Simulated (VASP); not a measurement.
# GaP: gap renormalisation by electron-phonon coupling, 8 variants

GaP, F-43m (no. 216), 2 atoms in the cell. PBE, electron-phonon self-energy by perturbation theory (Fan-Migdal and Debye-Waller); PAW potentials Ga_d, P (PBE set).

| Variation | Zero-point change of the fundamental gap (meV) | Zero-point change of the direct gap (meV) | Change of the fundamental gap at 300 K (meV) | Gap without the coupling (eV) | Time (s) |
|---|---|---|---|---|---|
| as recommended | -55.9 | -57.7 | -117.1 | 1.586 | 4396 |
| pseudo matrix elements (VDQ) | -55.6 | -57.8 | -116.2 | 1.586 | 4396 |
| adiabatic self-energy | -53.7 | -36.2 | -117.9 | 1.586 | 4398 |
| five broadenings in one run (0.005 eV shown) | -56.1 | -60.0 | -117.1 | 1.586 | 4396 |
| sums over more and more bands in one run (129 bands shown, not converged) | -82.0 | -49.8 | -193.4 | 1.586 | 4373 |
| acoustic sum rule applied otherwise | -55.9 | -57.7 | -117.1 | 1.586 | 4398 |
| no dipole term in the potential | -53.6 | -56.0 | -113.6 | 1.586 | 4395 |
| no dipole terms at all | -54.1 | -55.9 | -114.7 | 1.586 | 4395 |

Limits: In a polar crystal the result changes slowly with the q mesh; the supercell of the potential isn't shown to be converged; the gap is that between points of the mesh, which can miss the true band edges, and the mesh isn't shown to be converged.

## Input of the first row

INCAR.step1:
```
SYSTEM = GaP
  PREC = Accurate
  ENCUT = 380
  EDIFF = 1E-8
  LREAL = .False.
  LASPH = .True.
  LWAVE = .False.
  LCHARG = .False.
  ALGO = Normal
  NELM = 100
  ISMEAR = 0
  SIGMA = 0.01
  EFERMI = MIDGAP
  GGA = PE
  IBRION = 2
  ISIF = 3
  NSW = 60
  EDIFFG = -0.001
```

INCAR.step2, as INCAR.step1 but for:
```
- IBRION = 2
- ISIF = 3
- NSW = 60
- EDIFFG = -0.001
+ LEPSILON = .True.
```

INCAR.step3:
```
SYSTEM = GaP
  PREC = Accurate
  ENCUT = 380
  EDIFF = 1E-7
  LREAL = .False.
  LASPH = .True.
  LWAVE = .False.
  LCHARG = .False.
  ALGO = Normal
  NELM = 100
  ISMEAR = 0
  SIGMA = 0.01
  EFERMI = MIDGAP
  GGA = PE
  IBRION = 6
  NFREE = 2
  POTIM = 0.015
  NSW = 1
  ELPH_POT_GENERATE = .True.
  ELPH_POT_LATTICE = 0.0000000000 2.7504350636 2.7504350636 2.7504350636 0.0000000000 2.7504350636 2.7504350636 2.7504350636 0.0000000000
  PHON_DIELECTRIC = 10.94126 0.00000 0.00000 0.00000 10.94126 0.00000 0.00000 0.00000 10.94126
  PHON_BORN_CHARGES = 2.23163 0.00000 0.00000 0.00000 2.23163 0.00000 0.00000 0.00000 2.23163 -2.23163 0.00000 0.00000 0.00000 -2.23163 0.00000 0.00000 0.00000 -2.23163
  KPAR = 2
```

INCAR.step4:
```
SYSTEM = GaP
  PREC = Accurate
  ENCUT = 380
  EDIFF = 1E-8
  LREAL = .False.
  LASPH = .True.
  LWAVE = .False.
  LCHARG = .False.
  ALGO = Normal
  NELM = 100
  ISMEAR = 0
  SIGMA = 0.01
  EFERMI = MIDGAP
  GGA = PE
  ELPH_MODE = RENORM
  ELPH_SELFEN_TEMPS = 0 100 200 300 400 500 600
  ELPH_SELFEN_DELTA = 0.01
  KPAR = 8
  ELPH_NBANDS = -2
```

KPOINTS.step1:
```
k-points
0
Gamma
  10 10 10
```

KPOINTS.step3:
```
Automatic mesh
0
Gamma
  2 2 2
  0 0 0
```

KPOINTS.step4:
```
k-points
0
Gamma
  6 6 6
```

KPOINTS_ELPH:
```
Automatic mesh
0
Gamma
  6 6 6
  0 0 0
```

POSCAR.step1:
```
GaP
1.0
    0.0000000000      2.7252500000      2.7252500000
    2.7252500000      0.0000000000      2.7252500000
    2.7252500000      2.7252500000      0.0000000000
Ga P
1 1
Direct
    0.0000000000      0.0000000000      0.0000000000
    0.7500000000      0.7500000000      0.7500000000
```

POSCAR.step2:
```
Ga P
 1.0000000000000000
     0.0000000000000000    2.7504350636315738    2.7504350636315738
     2.7504350636315738   -0.0000000000000000    2.7504350636315738
     2.7504350636315738    2.7504350636315738   -0.0000000000000000
 Ga  P
   1   1
Direct
  0.0000000000000000  0.0000000000000000 -0.0000000000000000
  0.7499999999999999  0.7499999999999999  0.7499999999999999
```

POSCAR.step3:
```
Ga P
 1.0000000000000000
     0.0000000000000000    8.2513051908947208    8.2513051908947208
     8.2513051908947208    0.0000000000000000    8.2513051908947208
     8.2513051908947208    8.2513051908947208    0.0000000000000000
 Ga  P
  27  27
Direct
  0.0000000000000000  0.0000000000000000 -0.0000000000000000
  0.0000000000000000  0.0000000000000000  0.3333333333333333
  0.0000000000000000  0.0000000000000000  0.6666666666666666
  0.0000000000000000  0.3333333333333333 -0.0000000000000000
  0.0000000000000001  0.3333333333333334  0.3333333333333332
  0.0000000000000000  0.3333333333333334  0.6666666666666666
  0.0000000000000000  0.6666666666666666 -0.0000000000000000
  0.0000000000000001  0.6666666666666667  0.3333333333333333
  0.0000000000000002  0.6666666666666667  0.6666666666666664
  0.3333333333333333  0.0000000000000000 -0.0000000000000000
  0.3333333333333334  0.0000000000000001  0.3333333333333332
  0.3333333333333334  0.0000000000000000  0.6666666666666666
  0.3333333333333333  0.3333333333333333 -0.0000000000000000
  0.3333333333333333  0.3333333333333333  0.3333333333333333
  0.3333333333333333  0.3333333333333333  0.6666666666666667
  0.3333333333333334  0.6666666666666667 -0.0000000000000001
  0.3333333333333333  0.6666666666666667  0.3333333333333333
  0.3333333333333333  0.6666666666666665  0.6666666666666667
  0.6666666666666666  0.0000000000000000 -0.0000000000000000
  0.6666666666666667  0.0000000000000001  0.3333333333333333
  0.6666666666666667  0.0000000000000002  0.6666666666666664
  0.6666666666666667  0.3333333333333334 -0.0000000000000001
  0.6666666666666667  0.3333333333333333  0.3333333333333333
  0.6666666666666665  0.3333333333333333  0.6666666666666667
  0.6666666666666666  0.6666666666666666 -0.0000000000000000
  0.6666666666666666  0.6666666666666666  0.3333333333333334
  0.6666666666666666  0.6666666666666666  0.6666666666666666
  0.2500000000000000  0.2500000000000000  0.2500000000000000
  0.2499999999999999  0.2499999999999999  0.5833333333333334
  0.2499999999999999  0.2499999999999999  0.9166666666666667
  0.2500000000000001  0.5833333333333334  0.2499999999999999
  0.2499999999999999  0.5833333333333334  0.5833333333333334
  0.2499999999999999  0.5833333333333334  0.9166666666666667
  0.2500000000000001  0.9166666666666667  0.2499999999999999
  0.2499999999999999  0.9166666666666667  0.5833333333333334
  0.2500000000000002  0.9166666666666665  0.9166666666666665
  0.5833333333333334  0.2500000000000001  0.2499999999999999
  0.5833333333333334  0.2499999999999999  0.5833333333333334
  0.5833333333333334  0.2499999999999999  0.9166666666666667
  0.5833333333333334  0.5833333333333334  0.2499999999999999
  0.5833333333333334  0.5833333333333334  0.5833333333333334
  0.5833333333333334  0.5833333333333334  0.9166666666666667
  0.5833333333333334  0.9166666666666667  0.2499999999999999
  0.5833333333333334  0.9166666666666667  0.5833333333333334
  0.5833333333333336  0.9166666666666665  0.9166666666666665
  0.9166666666666669  0.2500000000000002  0.2499999999999998
  0.9166666666666667  0.2499999999999999  0.5833333333333334
  0.9166666666666665  0.2500000000000002  0.9166666666666665
  0.9166666666666667  0.5833333333333334  0.2499999999999999
  0.9166666666666667  0.5833333333333334  0.5833333333333334
  0.9166666666666665  0.5833333333333336  0.9166666666666665
  0.9166666666666665  0.9166666666666665  0.2500000000000002
  0.9166666666666665  0.9166666666666665  0.5833333333333336
  0.9166666666666665  0.9166666666666665  0.9166666666666665
```

Commands (each step's output is kept before the next begins):
```
cat potpaw_PBE.64/Ga_d/POTCAR potpaw_PBE.64/P/POTCAR > POTCAR
cp INCAR.step1 INCAR
cp KPOINTS.step1 KPOINTS
cp POSCAR.step1 POSCAR
mpirun -np 8 vasp_std > vasp.out
cp CONTCAR POSCAR
cp INCAR.step2 INCAR
cp POSCAR.step2 POSCAR
mpirun -np 8 vasp_std > vasp.out
cp INCAR.step3 INCAR
cp KPOINTS.step3 KPOINTS
cp POSCAR.step3 POSCAR
mpirun -np 8 vasp_std > vasp.out
cp CONTCAR_ELPH POSCAR
cp INCAR.step4 INCAR
cp KPOINTS.step4 KPOINTS
mpirun -np 8 vasp_std > vasp.out
```

Changes of the last row against the first:
```
(step 4)
+ ELPH_LR = 0
+ IFC_LR = 0
```

VASP 6.6.1 took 4396 s on 8 cores (Intel Xeon Platinum 8488C (Sapphire Rapids)), a shared host.
